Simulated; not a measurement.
# LaF3 (Na3As type): other levels of theory at one geometry

Task: rerun one cell of LaF3 (Na3As type) with changes to the functional and spin–orbit coupling, and weigh what each level gives against its time.

Method: DFT at several levels, plane waves, PAW.

1 further run of the same task is left out (set aside as unsound or not needed).

## (1) The system as given

The structure is hexagonal, space group P6_3/mmc (No. 194). Conventional cell: a = 4.198 Å, b = 4.198 Å, c = 7.385 Å, α = 90.00°, β = 90.00°, γ = 120.00°. La (site symmetry -6m2) has 11 F at 2.42 to 2.73 Å as nearest neighbours. F (site symmetry -6m2) has 3 La at 2.42 Å as nearest neighbours. F (site symmetry 3m) is surrounded by 4 La at 2.43 to 2.73 Å.

Coordinates:

```xyz
8
Lattice="4.1982 0.0000 0.0000 -2.0991 3.6357 0.0000 0.0000 0.0000 7.3846" Properties=species:S:1:pos:R:3 pbc="T T T"
La    0.0000    2.4238    1.8461
La    2.0991    1.2119    5.5384
F     0.0000    0.0000    1.8461
F     0.0000    0.0000    5.5384
F     0.0000    2.4238    6.8052
F     2.0991    1.2119    3.1129
F     2.0991    1.2119    0.5794
F     0.0000    2.4238    4.2717
```

An earlier run at PBE left this cell at 14.089 Å³/atom and 0.01 GPa (8×8×4 mesh), gap on the mesh 5.81 eV.

Levels to run: PBE+SOC; r²SCAN; PBEsol; LDA. Hardware: 4 threads of Arm Neoverse V1, shared host.

## (2) PBE+SOC

input.yaml

```yaml
crystal:
  lattice:
    - [4.1981500116, 1.0e-10, 0.0]
    - [-2.0990750058, 3.6357045589, 0.0]
    - [0.0, 0.0, 7.3845925415]
  atoms:
    - { symbol: La, position: [0.3333333333, 0.6666666667, 0.25] }
    - { symbol: La, position: [0.6666666667, 0.3333333333, 0.75] }
    - { symbol: F, position: [0.0, 0.0, 0.25] }
    - { symbol: F, position: [0.0, 0.0, 0.75] }
    - { symbol: F, position: [0.3333333333, 0.6666666667, 0.9215400707] }
    - { symbol: F, position: [0.6666666667, 0.3333333333, 0.4215400707] }
    - { symbol: F, position: [0.6666666667, 0.3333333333, 0.0784599293] }
    - { symbol: F, position: [0.3333333333, 0.6666666667, 0.5784599293] }
basis:
  ecutwfc: 420
  ecutrho_ratio: 4
kpoints:
  mp_grid: { grid: [8, 8, 4] }
hamiltonian:
  xc: pbe
scf:
  occupations: { method: gaussian, width: 0.05 }
output:
  forces: true
  stress: true
  eigenvalues: true
  populations: true
  hubbard: { sites: [{ species: La, l: f }] }
  dos: { projected: true, de: 0.02 }
  write_density: true
  write_potential: true
  elf: true
  volumetric_format: npy
magnetization:
  noncollinear: true
  spin_orbit: true
```

Run with:

```sh
dft run input.yaml --threads 4 --pin off --max-ram 8192MiB --backend cpu --events-out ev --progress --plain --runs-dir out
```

The runs that follow: r²SCAN; PBEsol; LDA.

Q: Predict the outcome of this session. Wanted: for each run, pressure.

The runs gave:

| level | mesh | gap on the mesh (eV) | pressure (GPa) | time |
| --- | --- | --- | --- | --- |
| PBE | 8×8×4 | 5.81 | 0.0 | 23 s* |
| LDA | 8×8×4 | 5.78 | -9.3 | 3.1 s |
| PBEsol | 8×8×4 | 5.81 | -5.0 | 3.1 s |
| PBE+SOC | 8×8×4 | 5.72 | 0.0 | 28 s* |
| r²SCAN | 8×8×4 | 6.65 | -2.7 | 7.6 s |

Times are on 4 threads of Arm Neoverse V1, shared host. * Includes bands or densities of states.

The pressure runs from -9.3 GPa (LDA) to 0.0 GPa (PBE); a negative pressure means that level wants a smaller cell, a positive one a larger cell. The gap is widest with r²SCAN (6.65 eV) and narrowest with PBE+SOC (5.72 eV). Spin–orbit coupling alone moves the gap by -0.09 eV. Total energies of different levels have different zeros and can't be compared.
